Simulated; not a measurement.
# Structures of HfGe3: which is lowest?

Plane-wave DFT with scalar-relativistic PAW potentials, cutoff 420 eV, Γ-centred meshes chosen by cell and gap, Gaussian smearing with energies taken to zero width. Every cell was relaxed (cell and atoms) in a run of its own, within the symmetry of its start. Functional: PBE.

Relaxed structures (starts from databases or built by putting these elements on another compound's sites):
A. P6_3/mmc, 8 atoms in the computed cell, a = 4.562 Å, c = 9.233 Å; sites (symmetry × multiplicity) Hf -6m2 × 2, Ge -6m2 × 2 + 3m. × 4; start: built
B. P6_3/mmc, 8 atoms in the computed cell, a = 5.740 Å, c = 5.234 Å; sites (symmetry × multiplicity) Hf -6m2 × 2, Ge mm2 × 6; start: built
C. Pmmn, 8 atoms in the computed cell, a = 5.152 Å, b = 5.575 Å, c = 5.133 Å; sites (symmetry × multiplicity) Hf mm2 × 2, Ge m.. × 4 + mm2 × 2; start: built
D. Pm-3m, 4 atoms in the computed cell, a = 4.192 Å; sites (symmetry × multiplicity) Hf m-3m × 1, Ge 4/mm.m × 3; start: built

Task: Rank them by energy. Could pressure change the order?

Result:
| structure | group | E − E(lowest) (meV/atom) | V (Å³/atom) | gap on mesh (eV) |
| --- | --- | --- | --- | --- |
| C | Pmmn | 0.0 | 18.43 | 0.00 |
| B | P6_3/mmc | 68 | 18.66 | 0.00 |
| D | Pm-3m | 104 | 18.42 | 0.00 |
| A | P6_3/mmc | 228 | 20.80 | 0.00 |

C is lowest, 68 meV/atom under B. The two lowest differ in volume by under 3 %, too little for a first-order estimate of what pressure does to that pair (other pairs aren't weighed here); with rigid cells even 3 % in favour of the higher one would need about 20 GPa. Other structures may lie lower than all of these, and vibrations aren't counted.

Spin-orbit coupling is left out, which matters for the bands of heavy elements.

Cost: 4 timed runs behind this (PBE cell relaxation; inputs of 4 to 8 atoms) took 92 s to 9.7 min of wall time each, on one thread of Intel Xeon 6975P-C (Granite Rapids) or Intel Xeon Platinum 8259CL (Skylake/Cascade Lake), where recorded. Some hosts were shared with other jobs. The program was a development build.
